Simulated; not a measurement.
## Ti, omega (AlB2-type): geometry optimisation

The calculation used an electronic-structure code, DFT, r2SCAN, plane waves (500 eV) with PAW, scalar-relativistic. The PAW files were generated under PBE, with cores re-solved for the functional.

k-point mesh 8×8×11, Fermi-Dirac smearing 0.1 eV, no spin polarisation. Cell and atoms relax.

Starting structure:

```yaml
crystal:
  lattice:
    - [4.6382998794, 0.0, 0.0]
    - [-2.3191499397, 4.0168855259, 0.0]
    - [0.0, 0.0, 2.8432778261]
  atoms:
    - { symbol: Ti, position: [0.0, 0.0, 0.0] }
    - { symbol: Ti, position: [0.3333333333, 0.6666666667, 0.5] }
    - { symbol: Ti, position: [0.6666666667, 0.3333333333, 0.5] }
hamiltonian:
  xc: r2scan
  pseudopotentials:
    kind: paw
    paw:
      Ti: "pseudopotentials/Ti.paw"
basis:
  ecutwfc: 500
  fft_grid_basis: typed
kpoints:
  mp_grid: { grid: [8, 8, 11], shift: [0, 0, 0] }
magnetization:
  spin_polarized: false
scf:
  occupations: { method: fermi_dirac, width: 0.1 }
relax:
  max_steps: 60
  f_tol: 0.01
  cell: {}
```

What cell does the relaxation end in?

P6/mmm with a = 4.568 Å, c = 2.826 Å (c/a = 0.619); 17.02 Å³ per atom against 17.66 at the start (-3.6 %).

How much energy does the relaxation gain?

8.8 meV per atom.

Cost: the r2SCAN relaxation behind this (3 atoms in its input) took 60 s of wall time on one thread of Intel Xeon Platinum 8259CL (Skylake/Cascade Lake). Launch command: `dft run input.yaml --threads 1 --pin off --max-ram 3584MiB --backend cpu --events-out ev --progress --plain --runs-dir out`. The host was shared, so the time is rough. The program was a development build.
